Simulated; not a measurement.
SCF log, B$_{7}$MoN$_{8}$

System: B$_{7}$MoN$_{8}$, a small unrelaxed cell with one substitutional d or f atom; the cell holds 16 atoms. One B of COD entry 2016173 is replaced by Mo, with no charge compensation. All atoms are displaced slightly at random. Forces or pressure are large, so the cell is far from its computed equilibrium.

The calculation used DFT, PBE, PAW, plane waves, scalar-relativistic.

Input:

```yaml
crystal:
  lattice:
    - [5.07999608, 0.0, 0.0]
    - [-2.53999804, 4.39940566, 0.0]
    - [0.0, 0.0, 6.598]
  atoms:
    - { symbol: Mo, position: [0.17068847, 0.33586031, 0.2429026] }
    - { symbol: B, position: [0.16781816, 0.85679588, 0.25298537] }
    - { symbol: B, position: [0.683609, 0.35168394, 0.25125641] }
    - { symbol: B, position: [0.66655688, 0.82442489, 0.24455908] }
    - { symbol: B, position: [0.32431491, 0.16555542, 0.74909015] }
    - { symbol: B, position: [0.34359389, 0.66518468, 0.74031647] }
    - { symbol: B, position: [0.82921163, 0.17023996, 0.75002812] }
    - { symbol: B, position: [0.82285717, 0.66228798, 0.75261564] }
    - { symbol: "N", position: [0.16278778, 0.32477908, 0.73920196] }
    - { symbol: "N", position: [0.17903738, 0.83837933, 0.74278355] }
    - { symbol: "N", position: [0.66330586, 0.3314398, 0.75278185] }
    - { symbol: "N", position: [0.66289377, 0.82940666, 0.75571832] }
    - { symbol: "N", position: [0.31978559, 0.14846776, 0.2623047] }
    - { symbol: "N", position: [0.3567858, 0.66604867, 0.24665803] }
    - { symbol: "N", position: [0.84579973, 0.18392427, 0.24703271] }
    - { symbol: "N", position: [0.81841019, 0.649025, 0.24848231] }
hamiltonian:
  xc: pbe
  pseudopotentials: { kind: paw }
basis:
  ecutwfc: 420
kpoints:
  mp_grid: { grid: [2, 2, 2] }
scf:
  occupations: { method: fermi_dirac, width: 0.05 }
  lower_state_search: "off"
output:
  forces: true
  stress: true
  write_density: true
  write_potential: true
  elf: true
  volumetric_format: npy
```

Command:
```sh
dft run input.yaml --threads 4 --pin off --max-ram 9216MiB --backend cpu --events-out ev --progress --plain --runs-dir out
```

Output (shortened):

```
Pseudopotentials: kind: paw
Pseudopotential: Mo, paw, valence charge 14, recommended cutoff 420 eV (normal), Mo.paw
Pseudopotential: B, paw, valence charge 3, recommended cutoff 420 eV (normal), B.paw
Pseudopotential: N, paw, valence charge 5, recommended cutoff 420 eV (normal), N.paw
Functional definition: PBE
Crystal: 16 atoms, lattice volume = 147.458 Å³
Basis set: ecut = 420 eV, 2897 PW (Γ), exchange–correlation on 72×72×90 points (8 copies of the dense FFT grid, shifted against one another)
Bands: 54, of which v1, the nominal top of the filled ones, is band 38 counted from 1 (37 counted from 0)
Symmetry: 1 space group operations
Space group: P1 (ITA 1), of the structure as read, at distance tolerance 5.3e-5 Å
k-points: 8
Non-local potential: Mo, projectors of the file, l = 0: 3, l = 1: 2, l = 2: 2, l = 3: 1
Non-local potential: B, projectors of the file, l = 0: 2, l = 1: 2, l = 2: 1
Non-local potential: N, projectors of the file, l = 0: 2, l = 1: 2, l = 2: 1
Initial density: superposition of atomic densities (neutral atoms: chi_scale 0, normalization atom), corrected by the library's trained network
Initial wavefunctions: pseudopotential atomic-orbital guess
Functional: x = pbe(κ = 0.804, μ = 0.2195149727645171), c = pbe(β = 0.06672455060314922)
SCF iter   1: F=—  HF=-9113.207957 eV  |F-HF|=—  |Δ(HF+E_count)|=         —  Δρ=1.95e-2  dr2=6.20e-1  ethr=1.77e-3  ⟨swp⟩=6.0  Hψ=1966  notcnv=0  defer=54
preconditioner: auto → LDOS  [metal: Δε(μ)=0.188 eV  Ē_g=14.530 eV  σ=0.050 eV  W_gap=0.50  n_scr=34 (ndim 8)  ℏωp=25.0 eV  f_vac=0.016  D(μ)=3.64/eV (n_scr^D=22)  β→1.0]
SCF iter   2: F=—  HF=-9113.125646 eV  |F-HF|=—  |Δ(HF+E_count)|=   8.23e-2  Δρ=1.24e-2  dr2=2.14e-1  ethr=8.26e-4  ⟨swp⟩=3.0  Hψ=820  notcnv=0  defer=80
preconditioner: auto → Resta (q_TF=auto, 2.438 Å⁻¹)  ε∞=3.9  [insulator: Δε(μ)=0.169 eV  Ē_g=14.610 eV  σ=0.050 eV  W_gap=0.55  n_scr=34 (ndim 8)  ℏωp=25.0 eV  f_vac=0.005  D(μ)=3.82/eV (n_scr^D=22)  ε∞_Penn≈3.9  β→0.5]
SCF iter   3: F=—  HF=-9113.075940 eV  |F-HF|=—  |Δ(HF+E_count)|=   4.97e-2  Δρ=3.39e-3  dr2=2.39e-2  ethr=2.85e-4  ⟨swp⟩=2.2  Hψ=754  notcnv=0  defer=75
SCF iter   4: F=—  HF=-9113.070857 eV  |F-HF|=—  |Δ(HF+E_count)|=   5.08e-3  Δρ=1.14e-3  dr2=4.44e-3  ethr=3.18e-5  ⟨swp⟩=2.2  Hψ=644  notcnv=0  defer=75
SCF iter   5: F=—  HF=-9113.069908 eV  |F-HF|=—  |Δ(HF+E_count)|=   9.49e-4  Δρ=4.45e-4  dr2=3.77e-4  ethr=5.92e-6  ⟨swp⟩=2.0  Hψ=518  notcnv=0  defer=75
SCF iter   6: F=—  HF=-9113.069896 eV  |F-HF|=—  |Δ(HF+E_count)|=   1.24e-5  Δρ=1.57e-4  dr2=3.66e-5  ethr=5.03e-7  ⟨swp⟩=2.0  Hψ=561  notcnv=0  defer=75
SCF iter   7: F=—  HF=-9113.069885 eV  |F-HF|=—  |Δ(HF+E_count)|=   1.11e-5  Δρ=6.79e-5  dr2=5.93e-6  ethr=4.88e-8  ⟨swp⟩=2.0  Hψ=642  notcnv=0  defer=75
SCF iter   8: F=—  HF=-9113.069885 eV  |F-HF|=—  |Δ(HF+E_count)|=   4.49e-7  Δρ=1.57e-5  dr2=3.34e-7  ethr=7.90e-9  ⟨swp⟩=2.0  Hψ=598  notcnv=0  defer=75
SCF iter   9: F=-9113.069886 eV  HF=-9113.069886 eV  |F-HF|=1.35e-10  |Δ(HF+E_count)|=   3.58e-7  Δρ=6.07e-6  dr2=5.41e-8  ethr=1.33e-10  ⟨swp⟩=19.5  Hψ=3869  notcnv=0
SCF 1 converged in 9 iterations: F = -9113.069886 eV  dr2 = 5.41e-8
  greatest PAW one-centre occupation: 1.024 electrons in one spin orbital (limit 2), on the Mo atom at site 0 (counted from 0), in its partial waves of l = 1
SCF converged after 9 iterations
Free energy (F): -9113.069886 eV
Harris-Foulkes:  -9113.069886 eV  (|F-HF|=1.35e-10)
Internal energy: -9113.039567 eV  (E = F + TS)
E sigma→0 (E₀):  -9113.054726 eV
Entropy (-TS):   -0.030319 eV (-1.895 meV/atom)
Fermi energy:    9.899428 eV
--- Per-component energies (eV) ---
  E_band       = -298.115087
  E_kinetic    = 1916.367978
  E_local      = -4674.494541  (includes V_loc(G=0)·N_el)
  E_nonlocal   = 619.896892
  E_hartree    = 1648.804065
  E_xc         = -896.664648
  E_vxc        = -1116.477909  (∫ρ·V_xc dr)
  E_paw        = -4789.887530  (= ΣΔE_a)
  E_vpaw       = -341.023265  (= ΣTr[D̂ρ^β])
  E_aug_tail   = 0.000886  (compensation charges beyond the density's cutoff)
  E_ewald      = -2937.062669
  E_smearing   = -0.030319  (= −TS)
  E_closure    = 0.000000  (closes the sum)
  Σ components = -9113.069886   (vs F -9113.069886, Δ=0.00e0)
--- Forces (eV/Å), atoms counted from 1 ---
  atom   1  Mo     5.49220859     0.86421009    -3.90447403
  atom   2  B      1.43742041    -9.14827188    -0.42264356
  atom   3  B     -1.54125698    -6.39360916     0.01152606
  atom   4  B      1.60793126     2.64590848     0.20324481
  atom   5  B      2.14757244    -0.81700803    -0.12012479
  atom   6  B     -2.46179317    -0.44439315     0.48677880
  atom   7  B      0.69256765    -0.91706059    -0.00611738
  atom   8  B      2.62262624     0.75598034    -0.30850636
  atom   9  N     -1.32392601     1.61021537     0.09960925
  atom  10  N     -1.92696207    -1.85885677     0.19095567
  atom  11  N     -0.62357610     0.44094587    -0.06263079
  atom  12  N      0.87636492     1.23128221    -0.27925495
  atom  13  N     25.91804588    -9.28000742     2.89600820
  atom  14  N     -2.93638544    32.71670447     0.32156988
  atom  15  N    -31.80880336   -18.67776436     0.65293361
  atom  16  N      1.82788504     7.27159838     0.24115158
  max |Σ_I F_I| component: 1.26e-4 eV/Å
--- Stress (GPa, compression-positive) ---
       81.773856       3.107136       3.025267
        3.107179      93.479904      -1.672792
        3.025268      -1.672789       4.607757
  P = ⅓ Tr σ = 59.9538 GPa (599.538 kbar)
--- Band table (eV; the first three rows and the last of 8) ---
k-point 0: bands = ["-52.5377", "-29.4678", "-28.8540", "-25.6645", "-11.2378", "-10.8260", "-8.6929", "-8.1444", "-8.0415", "-7.9628", "-7.5400", "-7.3568", "-3.4688", "-2.9649", "-2.3507", "-2.0846", "-1.9582", "0.2282", "0.4320", "0.6886", "1.1081", "1.3979", "1.6265", "2.2282", "2.2953", "2.4763", "2.5192", "2.6899", "3.8068", "4.4364", "4.9694", "5.0221", "5.3801", "5.5171", "5.7985", "5.8859", "8.4447", "9.2819", "9.4564", "11.0815", "11.4303", "11.6054", "13.0937", "13.6071", "14.0894", "14.9185", "15.1100", "15.4252", "15.5960", "15.7960", "15.9993", "16.0697", [...]
k-point 1: bands = ["-52.5377", "-29.4678", "-28.8541", "-25.6645", "-11.1872", "-10.8834", "-8.6914", "-8.1324", "-8.0288", "-7.9826", "-7.5303", "-7.3734", "-3.4665", "-2.9598", "-2.3701", "-2.1036", "-1.9696", "0.2304", "0.6869", "1.0708", "1.2345", "1.3898", "1.4664", "1.7273", "2.2399", "2.2952", "2.4773", "2.6901", "3.8009", "4.4284", "4.9732", "5.1957", "5.3834", "5.5365", "5.5909", "5.9448", "9.0924", "9.2759", "9.5393", "10.8512", "11.0776", "11.3316", "13.3074", "13.7169", "14.2330", "14.5119", "14.8838", "15.1382", "15.1756", "15.6080", "15.9981", "16.2281", [...]
k-point 2: bands = ["-52.5377", "-29.4683", "-28.8546", "-25.6639", "-10.3267", "-9.8671", "-9.7377", "-9.5336", "-8.1955", "-8.1060", "-7.8297", "-7.6310", "-3.2166", "-2.5366", "-1.0317", "-0.8315", "-0.4586", "-0.0387", "0.3169", "0.7077", "0.8150", "1.2786", "1.5332", "1.6668", "1.7753", "1.9530", "2.0754", "3.1571", "3.3872", "3.7531", "3.8952", "4.3025", "4.7441", "5.5409", "5.6083", "5.8550", "9.2170", "9.9439", "10.9243", "12.0803", "12.1429", "12.5891", "13.0513", "13.1266", "14.0795", "14.1080", "14.8545", "14.9846", "15.1126", "15.5006", "15.7236", "16.6646", [...]
k-point 7: bands = ["-52.5377", "-29.4681", "-28.8553", "-25.6640", "-10.3065", "-9.9563", "-9.5954", "-9.4250", "-8.7438", "-8.2358", "-7.7171", "-7.1028", "-3.5554", "-2.3019", "-1.0864", "-0.6276", "-0.5365", "0.2438", "0.4329", "0.5554", "0.8106", "1.2452", "1.3817", "1.5434", "1.6162", "1.6854", "2.7552", "2.8288", "3.1417", "3.5126", "4.1738", "4.6094", "4.7072", "5.1462", "5.5485", "5.6774", "9.7503", "10.0690", "10.6589", "11.8088", "12.3736", "12.6026", "12.9748", "13.9321", "14.0533", "14.1795", "14.6154", "14.9851", "15.3348", "16.3709", "16.4256", "16.8014", [...]
```

With one magnetic atom in the cell its copies can only be parallel; orders in a larger cell may lie lower. The mesh is coarse, so energy differences (and at times their sign) aren't converged.

The run took 1.9 s on 4 threads of Arm Neoverse V1, with other jobs on the host, peak memory 0.51 GiB.
